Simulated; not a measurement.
Free-standing sheet of LaSeBr, relaxed with PBE+D3(BJ):

```
La Se Br
1.0
     4.21607    0.00000    0.00000
    -2.10804    3.65122    0.00000
     0.00000    0.00000   32.00000
La Se Br
1 1 1
Direct
  0.00000 0.00000 0.50483
  0.33333 0.66667 0.55365
  0.33333 0.66667 0.44152
```

All runs: unnamed code, plane waves and PAW. First level: PBE+D3(BJ), scalar-relativistic. Cutoff 420 eV; k points 9×9×1 on the computed 3-atom cell (Γ-centred); Gaussian smearing, width 0.02 eV; no spin polarisation. No periodic images along c.

```
Band gap on the sampled k points                  : 2.39 eV
Least direct gap                                  : 2.39 eV (the gap is direct)
Ionisation potential from the Kohn-Sham band edge : 7.05 eV (top face), 6.44 eV (bottom face)
Electron affinity from the Kohn-Sham band edge    : 4.66 eV (top face), 4.04 eV (bottom face)
```

Problem. What does PBE+D3(BJ) with spin-orbit coupling give at the same atoms (9×9×1 mesh, 420 eV)?

Solution. Band gap on the sampled k points 2.33 eV; least direct gap 2.33 eV (the gap is direct); ionisation potential from the Kohn-Sham band edge 7.00 eV (top face), 6.38 eV (bottom face); electron affinity from the Kohn-Sham band edge 4.66 eV (top face), 4.05 eV (bottom face).

Empty f levels come out too low without a Hubbard U and can form the conduction band's edge or flat bands above it. The sheet is a generated trial structure of the 1H type, which may not exist.

Spin-orbit coupling narrows the gap by 0.06 eV: against the vacuum the valence top moves by +0.05 eV and the conduction bottom by -0.01 eV.

Wall-clock times with 3 atoms in the input: PBE+D3(BJ) single point, 34 s; PBE+D3(BJ) single point with spin-orbit coupling, 88 s. They ran on 2 threads of Intel Xeon Platinum 8488C (Sapphire Rapids). Launch command: `dft run input.yaml --threads 2 --pin off --max-ram 5632MiB --backend cpu --events-out ev --progress --plain --runs-dir out`. This isn't a like-for-like benchmark. The hosts were shared, and the program was a development build.
